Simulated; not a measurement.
# Au under strain: Au-197 nuclear quadrupole resonance

Cell: a COD entry, relaxed with PBE at fixed cell and then changed (z compressed by 2 %, ions relaxed).

```
CELL_PARAMETERS angstrom
2.90000 0.00000 0.00000
-1.45000 2.51147 0.00000
0.00000 0.00000 4.78240
ATOMIC_POSITIONS crystal
Au 0.33333 0.66667 0.75000
Au 0.66667 0.33333 0.25000
```

Atoms are numbered from 1 in the order listed; like atoms form one site, named after its first atom.

Method: Kohn–Sham DFT, PBE, plane waves and PAW, scalar-relativistic, 420 eV cutoff, Γ-centred 18×18×10 k-points, Fermi–Dirac smearing 0.05 eV.

Au-197: I = 3/2, Q = 547.0 mb (year-2017 value). Static lattice, zero field.

(1) At which frequencies do the Au-197 NQR lines lie?

## Answers

(1) For I = 3/2 there is one line, ν = (|C_Q|/2)(1 + η²/3)^½.

```
site  atoms  V_zz (10²¹ V/m²)  C_Q (MHz)     η  line frequencies (MHz)
  Au   1, 2              0.63       8.30  0.00                    4.15
```

An axis of threefold or higher order runs through Au, so V_zz lies along it and η is zero.

With no gap above 0.1 eV, as in a metal, the gradients can converge slowly in k. Spin–orbit coupling is left out, which by the program's warning shifts gradients at and beside heavy atoms such as Au by some per cent, and by up to a factor of two. At this changed cell the PBE pressure is 5 GPa.

Cost: the run behind this (2 atoms in its input) took 12 s of wall time on one thread of Arm Neoverse V1, with a peak memory of 0.47 GiB. The command was `dft run input.yaml --threads 1 --pin off --max-ram 3072MiB --backend cpu --events-out ev --progress --plain --runs-dir out`. The host was shared, so the time is rough. The program was a development build.
